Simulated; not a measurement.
Level of theory: DFT PBE+D3(BJ), scalar-relativistic, plane waves, PAW. All cells share a 420 eV cutoff and Γ-centred k meshes spaced at most about 0.3 Å⁻¹ (about 0.25 or finer for metals, 2π included). No spin polarisation.

Temperature and zero-point effects are left out.

Compare these two cells of BC, each relaxed at this level.

1.

```
CELL_PARAMETERS angstrom
2.70650 0.00000 0.00000
-1.35325 2.34390 0.00000
0.00000 0.00000 4.91525
ATOMIC_POSITIONS crystal
B 0.00000 0.00000 0.75000
B 0.00000 0.00000 0.25000
C 0.33333 0.66667 0.75000
C 0.66667 0.33333 0.25000
```

2.

```
CELL_PARAMETERS angstrom
2.72219 0.00000 0.00000
-1.36110 2.35749 0.00000
0.00000 0.00000 4.64714
ATOMIC_POSITIONS crystal
B 0.33333 0.66667 0.75000
B 0.66667 0.33333 0.25000
C 0.66667 0.33333 0.75000
C 0.33333 0.66667 0.25000
```

Question: Which is lower in energy, and by how much?

Answer: Cell 2 is lower, by 146 meV/atom. Cell 1 has space group P6_3/mmc (No. 194), 7.8 Å³/atom and no gap on its mesh; cell 2 has space group P6_3/mmc (No. 194), 7.5 Å³/atom and no gap. Even the lower one lies +0.45 eV/atom against the reference forms of the elements (uncorrected), so neither is stable at this level. In cell 1, B has 3 C at 1.56 Å; around C lie 3 B at 1.56 Å. In cell 2, B has 3 C at 1.57 Å; around C lie 3 B at 1.57 Å. Both come from invented guesses. Shaken at random and relaxed again, cell 1 falls into a cell with space group C2/m (No. 12), 291 meV/atom lower and the lowest form computed, so it is a saddle point or a shallow minimum.

Cells without such a test can be saddle points. Some candidate types were left out of the draw beforehand, so a known form may be missing.
